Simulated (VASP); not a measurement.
# Nb: convergence, self-consistent run

Nb, Im-3m (no. 229), 1 atom in the cell. TPSS; PAW potentials Nb_sv (PBE set). VASP 6.6.1.

Wanted: energy within 1 meV/atom.

What the run is for: comparing ways to reach the ground state.

POSCAR:
```
Nb
1.0
   -1.6639500000      1.6639500000      1.6639500000
    1.6639500000     -1.6639500000      1.6639500000
    1.6639500000      1.6639500000     -1.6639500000
Nb
1
Direct
    0.0000000000      0.0000000000      0.0000000000
```

## Way to the ground state

| Way to the ground state | Energy less reference (meV/atom) | Time (s) |
|---|---|---|
| plain run (ALGO Normal) | 0.0 | 29 |
| PBE orbitals, then all bands at once (ALGO All, ISEARCH 1) (time of both runs) | 0.0 | 28 |
| PBE orbitals, then ALGO Normal (time of both runs) | 0.0 | 21 |
| ALGO Fast | 0.0 | 72 |
| all bands at once from scratch | 0.0 | 69 |
| PBE orbitals, then damped steps (TIME 0.2) (time of both runs) | 0.0 | 36 |
| PBE orbitals, then damped steps (TIME 0.5) (time of both runs) | 0.0 | 26 |
| linear mixing | 0.0 | 30 |
| slow linear mixing | 0.0 | 42 |
| more empty bands | 0.0 | 61 |
| kinetic-energy density not mixed (LMIXTAU F) | 0.0 | 26 |

Chosen: plain run (ALGO Normal); no other choice that stays within half of the tolerance saves 30 % of the time.

## The input

INCAR:
```
SYSTEM = Nb
ALGO = Normal
EDIFF = 1E-6
ENCUT = 440
GGA_COMPAT = .False.
ISIF = 2
ISMEAR = 1
LASPH = .True.
LCHARG = .False.
LMIXTAU = .True.
LREAL = .False.
LWAVE = .False.
METAGGA = TPSS
NELM = 100
PREC = Accurate
SIGMA = 0.1
```

KPOINTS:
```
k-points
0
Gamma
  11 11 11
```

Commands:
```
cat potpaw_PBE.64/Nb_sv/POTCAR > POTCAR
mpirun -np 1 vasp_std > vasp.out
```

The chosen input took VASP 6.6.1 29 s on 1 core (AMD EPYC 9R45 (Zen 5)), a shared host.
